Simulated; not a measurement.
Computed with an electronic-structure code, DFT PBE, scalar-relativistic, plane waves, PAW. All cells share a 420 eV cutoff and Γ-centred k meshes spaced at most about 0.3 Å⁻¹ (about 0.25 or finer for metals, 2π included). No spin polarisation.

These are static total energies at zero pressure.

Two forms of Y4F3 were relaxed alike.

1.

```cif
data_structure
_symmetry_space_group_name_H-M 'P-42m'
_symmetry_Int_Tables_number 111
_cell_length_a 5.4092
_cell_length_b 5.4092
_cell_length_c 5.3328
_cell_angle_alpha 90.000
_cell_angle_beta 90.000
_cell_angle_gamma 90.000
_cell_volume 156.03
loop_
_atom_site_label
_atom_site_type_symbol
_atom_site_symmetry_multiplicity
_atom_site_Wyckoff_symbol
_atom_site_fract_x
_atom_site_fract_y
_atom_site_fract_z
_atom_site_occupancy
Y1 Y 4 n 0.25430 0.25430 0.25269 1
F1 F 1 a 0.00000 0.00000 0.00000 1
F2 F 1 c 0.00000 0.00000 0.50000 1
F3 F 1 d 0.50000 0.50000 0.00000 1
```

2.

```cif
data_structure
_symmetry_space_group_name_H-M 'Cmmm'
_symmetry_Int_Tables_number 65
_cell_length_a 8.3690
_cell_length_b 8.7644
_cell_length_c 4.0521
_cell_angle_alpha 90.000
_cell_angle_beta 90.000
_cell_angle_gamma 90.000
_cell_volume 297.22
loop_
_atom_site_label
_atom_site_type_symbol
_atom_site_symmetry_multiplicity
_atom_site_Wyckoff_symbol
_atom_site_fract_x
_atom_site_fract_y
_atom_site_fract_z
_atom_site_occupancy
Y1 Y 4 h 0.28900 0.00000 0.50000 1
Y2 Y 4 i 0.50000 0.28195 0.00000 1
F1 F 4 g 0.84059 0.00000 0.00000 1
F2 F 2 b 0.50000 0.00000 0.00000 1
```

**Question.** Which form is favoured at zero pressure, and by what margin per atom?

**Answer.** Cell 1 is lower, by 134 meV/atom. Cell 1 has space group P-42m (No. 111), 22.3 Å³/atom and no gap on its mesh; cell 2 has space group Cmmm (No. 65), 21.2 Å³/atom and no gap. Counting F atoms around Y (those within 1.25 times the shortest such distance or 1.15 times the sum of covalent radii; a plus sign parts nearer from farther groups; a slash parts the counts of unlike sites), cell 1 has Y 3 and cell 2 has Y 3/2+2. The lower one is the more open, so pressure narrows the difference. In cell 1, Y is surrounded by 3 F at 2.31–2.37 Å; around F on its first site lie 4 Y at 2.37 Å and 2 F at 2.67 Å; around F on its second site lie 4 Y at 2.35 Å and 2 F at 2.67 Å; 1 more site not described. In cell 2, Y on a site of symmetry 2mm has 2 F at 2.30 Å and 2 F at 2.69 Å; Y on a site of symmetry m2m is surrounded by 2 F at 2.33 Å and 1 F at 2.47 Å; around F on a site of symmetry 2mm lie 4 Y at 2.30–2.33 Å, 1 F at 2.67 Å and 1 F at 2.85 Å; 1 more site not described. Both come from invented guesses.

In P-42m, Cmmm an odd number of electrons in the primitive cell allows no gap without spin; a larger cell or a magnetic state could open one. A magnetic state wasn't ruled out in cells without spin, among them P-42m, Cmmm. Cells relaxed within their symmetry can be saddle points.

The P-42m form is favoured by 134 meV/atom despite being less dense, so compact packing alone does not decide the order. Its coordinates describe a fluorine-deficient fluorite arrangement, with Y close to face-centred cubic and F in some of the tetrahedral holes. Every Y there has three F at 2.31–2.37 Å, whereas in Cmmm one Y site has only two short contacts, with a further pair at 2.69 Å. This more even Y–F bonding is probably a main source of the preference. The closest F–F contact is 2.67 Å in both forms, so it does not by itself explain the gap.

With so little fluorine, yttrium is far below its usual trivalent state. The electrons not transferred to F remain in Y 4d and 5s states, where they can support metal–metal bonding, in keeping with the absence of a gap. The ranking covers only these two arrangements and doesn't show that Y4F3 would resist disproportionation into yttrium metal and YF3.
